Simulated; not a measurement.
## Settings compared: CeNi$_{3}$

Input:

```yaml
crystal:
  lattice:
    - [5.621341, 0.0, 0.0]
    - [0.0, 4.675284, 0.0]
    - [0.0, 0.0, 4.994303]
  atoms:
    - { symbol: Ce, position: [0.0, 0.0, 0.667] }
    - { symbol: Ce, position: [0.5, 0.5, 0.333] }
    - { symbol: Ni, position: [0.0, 0.5, 0.333] }
    - { symbol: Ni, position: [0.5, 0.0, 0.667] }
    - { symbol: Ni, position: [0.25, 0.0, 0.167] }
    - { symbol: Ni, position: [0.75, 0.0, 0.167] }
    - { symbol: Ni, position: [0.75, 0.5, 0.833] }
    - { symbol: Ni, position: [0.25, 0.5, 0.833] }
  symmetry: { tolerance: 0.0003 }
kpoints:
  mp_grid: { grid: [3, 4, 4], shift: [0, 0, 0] }
magnetization:
  spin_polarized: false
scf:
  occupations: { method: fermi_dirac }
hamiltonian:
  pseudopotentials: { kind: paw }
  xc: r2scan
basis:
  ecutwfc: 500
output:
  forces: true
  stress: true
  eigenvalues: true
```

The command:

```bash
dft run input.yaml --threads 1 --pin off --max-ram 2560MiB --backend cpu --events-out ev --progress --plain --runs-dir out
```

Origin of the cell: a known structure type with other elements, at an estimated volume, so it need not be a known compound.

The smearing width isn't typed, so it takes its default of 0.1 eV.

Output of this run (shortened):

```
SCF iter   1: F=—  HF=-48262.591262 eV  Δρ=1.93e-1  dr2=3.53e1  dr2_τ=5.10e-1  defer=18
SCF iter   2: F=—  HF=-48254.719170 eV  Δρ=1.53e-1  dr2=1.64e1  dr2_τ=7.47e-1  defer=108
SCF iter   3: F=—  HF=-48253.618994 eV  Δρ=1.01e-1  dr2=1.00e1  dr2_τ=2.49e-1
SCF iter   4: F=—  HF=-48251.441532 eV  Δρ=3.55e-2  dr2=1.27e0  dr2_τ=5.88e-2
SCF iter   5: F=—  HF=-48252.081812 eV  Δρ=5.04e-2  dr2=2.73e0  dr2_τ=2.02e-2  defer=1  recentre
[… 9 lines left out …]
SCF iter  15: F=—  HF=-48251.448024 eV  Δρ=4.79e-5  dr2=4.57e-6  dr2_τ=1.62e-7
SCF iter  16: F=—  HF=-48251.448015 eV  Δρ=3.90e-5  dr2=1.68e-6  dr2_τ=1.17e-8
SCF iter  17: F=—  HF=-48251.448016 eV  Δρ=2.88e-5  dr2=8.69e-7  dr2_τ=3.98e-9
SCF iter  18: F=—  HF=-48251.448016 eV  Δρ=1.44e-5  dr2=2.25e-7  dr2_τ=7.25e-10
SCF iter  19: F=-48251.448016 eV  HF=-48251.448016 eV  Δρ=5.16e-6  dr2=2.93e-8  dr2_τ=2.48e-10
SCF 1 converged in 19 iterations: F = -48251.448016 eV  dr2 = 2.93e-8
SCF converged after 19 iterations
Free energy (F): -48251.448016 eV
Harris-Foulkes:  -48251.448016 eV  (|F-HF|=2.81e-8)
Internal energy: -48251.214752 eV  (E = F + TS)
E sigma→0 (E₀):  -48251.331384 eV
Entropy (-TS):   -0.233264 eV (-29.158 meV/atom)
Fermi energy:    14.894897 eV
--- Per-component energies (eV) ---
  E_band       = -2135.358685
  E_kinetic    = 2454.488116
  E_local      = -25414.406585  (includes V_loc(G=0)·N_el)
  E_nonlocal   = 3761.180017
  E_hartree    = 10779.621822
  E_xc         = -909.027063
  E_vxc        = -1253.930603  (∫ρ·V_xc dr)
  E_paw        = -20879.864421  (= ΣΔE_a)
  E_vpaw       = -3323.622874  (= ΣTr[D̂ρ^β])
  E_aug_tail   = 0.001381  (compensation charges beyond the density's cutoff)
  E_vtau       = 81.686893  (kinetic-family band-sum trace: ∫τ·v_τ [+ j·A + Jᵃ·Aᵃ] dr)
  E_ewald      = -18041.572360
  E_core_change = -1.635658  (= ΣΔE_core)
  E_smearing   = -0.233264  (= −TS)
  Σ components = -48251.448016   (vs F -48251.448016, Δ=0.00e0)
--- Forces (eV/Å), atoms counted from 1 ---
  atom   1  Ce     0.000000     0.000000     0.197510
[… 2 lines left out …]
  atom   4  Ni     0.000000     0.000000     0.885951
  atom   5  Ni    -0.122639    -0.000000    -0.171289
  atom   6  Ni     0.122639     0.000000    -0.171289
  atom   7  Ni    -0.122639    -0.000000     0.171289
  atom   8  Ni     0.122639    -0.000000     0.171289
  max |Σ_I F_I| component: 2.78e-17 eV/Å
--- Stress (GPa, compression-positive) ---
      -14.471919       0.000000       0.000000
        0.000000     -13.140304       0.000000
        0.000000       0.000000     -12.796968
  P = ⅓ Tr σ = -13.4697 GPa (-134.697 kbar)
```

The same input was run again with these changes:

1. `scf.algorithm` default → density_mixing; `scf.initial_density.chi_scale` default → 0.1; `basis.ecutwfc` 500 → "500 eV"
2. `hamiltonian.xc` r2scan → revpbe; `accuracy` default → low
3. `kpoints.mp_grid.grid` [3, 4, 4] → [1, 1, 1]; `scf.occupations.method` fermi_dirac → gaussian; `scf.occupations.width` default → 0.15; `crystal.symmetry` { tolerance: 0.0003 } → { detect: false }

| run | end | SCF iterations | P (GPa) | max force component (eV/Å) | moment (μB) | ΔE(σ→0) (meV/atom) |
| --- | --- | --- | --- | --- | --- | --- |
| base | converged | 19 | -13.47 | 0.886 | – | 0 |
| 1 | converged | 19 | -13.47 | 0.886 | – | 0.00 |
| 2 | converged | 8 | -7.54 | 0.847 | – | – |
| 3 | converged | 28 | -17.30 | 1.436 | – | -20.67 |

Energies are compared only where functional, datasets, charge and starting cell are the same.

Not properties of the system: run 2 (too coarse or loose: `accuracy` = low), run 3 (too coarse or loose: `kpoints.mp_grid.grid` = [1, 1, 1]).

Caveats of the base run: f shells without a U or exact exchange are poorly placed; no spin polarisation, so a magnetic state may lie lower; no spin-orbit coupling, though heavy elements are present; the k mesh is coarse if the cell is a metal.

Run 2: forces of this functional can be a tenth off on datasets made under PBE.

The base run ran for 55 s of wall time on 1 CPU thread(s) of a shared host, from the program's own first density.
